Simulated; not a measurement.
Structure search for Ba2Tl3C

Level of theory: DFT PBE, scalar-relativistic, plane waves, PAW. Settings: cutoff 420 eV, Γ-centred meshes spaced at most about 0.3 Å⁻¹, and about 0.25 Å⁻¹ or finer for metals (2π included), Gaussian smearing. No spin polarisation.

Formation energies are uncorrected and refer to the elements' standard structures at the same level.

These are static total energies at zero pressure. The comparison covers the computed candidates alone. These runs have no spin–orbit coupling, which can matter for Tl. The reference form of C is held partly by dispersion forces, which this level lacks.

Invented guesses were relaxed alike, and ends that match in structure were merged. ΔE counts from the first row. Coordination counts Ba or Tl atoms around C (for each partner element, those within 1.25 times its shortest distance or 1.15 times the sum of covalent radii, where it is the nearest in units of that sum or under 1.3; a plus sign parts groups by distance over the sum of covalent radii).

```tsv
#	reached from	type and space group	atoms	Å³/atom	coordination	ΔE (meV/atom)	gap on mesh (eV)
1	random cell	Immm (No. 71)	6	32.2	C 6	0	0.00
2	Ho2Ga3Cu type (P3m1)	P3m1 (No. 156)	6	32.0	C 3+3	72	0.00
3	random cell	C2/m (No. 12)	6	33.0	C 4	116	0.00
4	Y2NiGe3 type (Pmm2)	Pmm2 (No. 25)	6	32.7	C 5+4	136	0.00
```

The lowest: Space group Immm (No. 71), orthorhombic, a = 4.048 Å, b = 4.614 Å, c = 20.702 Å. Ba has 2 C at 2.87 Å, 9 Tl at 3.68–3.93 Å, 3 Ba at 4.05–4.07 Å and 2 Ba at 4.61 Å; around Tl on a site of symmetry mm2 lie 4 Tl at 3.45 Å and 5 Ba at 3.87–3.93 Å; around Tl on a site of symmetry mmm lie 2 C at 2.31 Å and 8 Ba at 3.68 Å; around C lie 2 Tl at 2.31 Å and 4 Ba at 2.87 Å. Its energy over the elements is +0.17 eV/atom. The separate elements lie lower, so it is unstable against them. An observed structure of this formula, if there is one, may be missing.

```yaml
crystal:
  lattice:
    - [-2.02413, 2.30711, 10.35106]
    - [2.02413, -2.30711, 10.35106]
    - [2.02413, 2.30711, -10.35106]
  atoms:
    - { symbol: Ba, position: [0.59830, 0.09830, 0.50000] }
    - { symbol: Ba, position: [0.40170, 0.90170, 0.50000] }
    - { symbol: Tl, position: [0.21196, 0.71196, 0.50000] }
    - { symbol: Tl, position: [0.78804, 0.28804, 0.50000] }
    - { symbol: Tl, position: [0.00000, 0.50000, 0.50000] }
    - { symbol: C, position: [0.50000, 0.50000, 0.00000] }
```

The second: Space group P3m1 (No. 156), trigonal, a = 4.151 Å, c = 12.854 Å. Ba on its first site has 3 C at 2.83 Å, 3 Tl at 3.49 Å, 3 Tl at 3.79 Å and 6 Ba at 4.15 Å; around Ba on its second site lie 6 Tl at 3.48–3.60 Å, 6 Ba at 4.15 Å and 3 C at 4.28 Å; Tl on its first site is surrounded by 3 C at 2.61 Å and 6 Ba at 3.48–3.49 Å; around C lie 3 Tl at 2.61 Å, 3 Ba at 2.83 Å, 6 C at 4.15 Å and 3 Ba at 4.28 Å; 2 more sites not described. Counting Ba or Tl atoms around C, the first has C 6 and the second has C 3+3. Cells relaxed within their symmetry can be saddle points.

```
Ba Tl C
1.0
     4.15109    0.00000    0.00000
    -2.07554    3.59495    0.00000
     0.00000    0.00000   12.85427
Ba Tl C
2 3 1
Cartesian
  0.0000 2.3966 8.7455
  0.0000 2.3966 3.6885
  2.0755 1.1983 6.2057
  2.0755 1.1983 0.9999
  0.0000 0.0000 11.6874
  0.0000 0.0000 7.2357
```

Some candidate types were left out of the draw beforehand, so a known form may be missing.
